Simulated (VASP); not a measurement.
Input of a VASP 6.6.1 run:

POSCAR

```
SrTe
1.0
    0.0000000000      3.3527582052      3.3527582052
    3.4496529174      0.0000000000      3.3527582052
    3.4496529174      3.3527582052      0.0000000000
Sr Te
1 1
Direct
    0.0000000000      0.0000000000      0.0000000000
    0.5000000000      0.5000000000      0.5000000000
```

The input INCAR.step1:

```
  ALGO = Normal
  EDIFF = 1E-5
  ENCUT = 520
  GGA = PE
  ISIF = 2
  ISMEAR = 0
  LASPH = True
  LCHARG = False
  LREAL = False
  LWAVE = True
  NBANDS = 15
  NELM = 100
  PREC = Accurate
  SIGMA = 0.01
```

The input INCAR.step2:

```
  ALGO = Normal
  EDIFF = 1E-7
  ENCUT = 520
  GGA = PE
  HFSCREEN = 0.2079
  ISIF = 2
  ISMEAR = 0
  ISTART = 1
  LASPH = True
  LCHARG = False
  LHFCALC = True
  LREAL = False
  LWAVE = False
  NBANDS = 15
  NELM = 100
  PREC = Accurate
  PRECFOCK = Normal
  SIGMA = 0.01
```

Contents of KPOINTS:

```
k-points
0
Gamma
  4 4 4
```

Potentials or basis: VASP PAW PBE potentials, release 64 (Sr_sv, Te).

Command:

```bash
$ cat potpaw_PBE.64/Sr_sv/POTCAR potpaw_PBE.64/Te/POTCAR > POTCAR
$ cp INCAR.step1 INCAR
$ mpirun -np 1 vasp_std > vasp.out
$ cp INCAR.step2 INCAR
$ mpirun -np 1 vasp_std > vasp.out
```

Problem. Predict the band gap on the k mesh.

Solution. 2.56 eV, indirect (least direct gap 3.30 eV).

Problem. What does it give for the pressure?

Solution. -1.0 GPa.

Stress tensor (GPa, compression positive):
```
-2.01  0.00  0.00
 0.00 -0.44  0.00
 0.00  0.00 -0.44
```

Caveat: the PAW data sets were made with another functional, which shifts forces and pressure a little; spin-orbit coupling is left out, which moves the levels of the heavy elements. A k mesh can miss the band edges.

The HSE06 single point behind this (2 atoms in its input) needed 15 min (wall time) on one MPI rank of AMD EPYC 9R45 (Zen 5). The host was shared, so the time is rough.
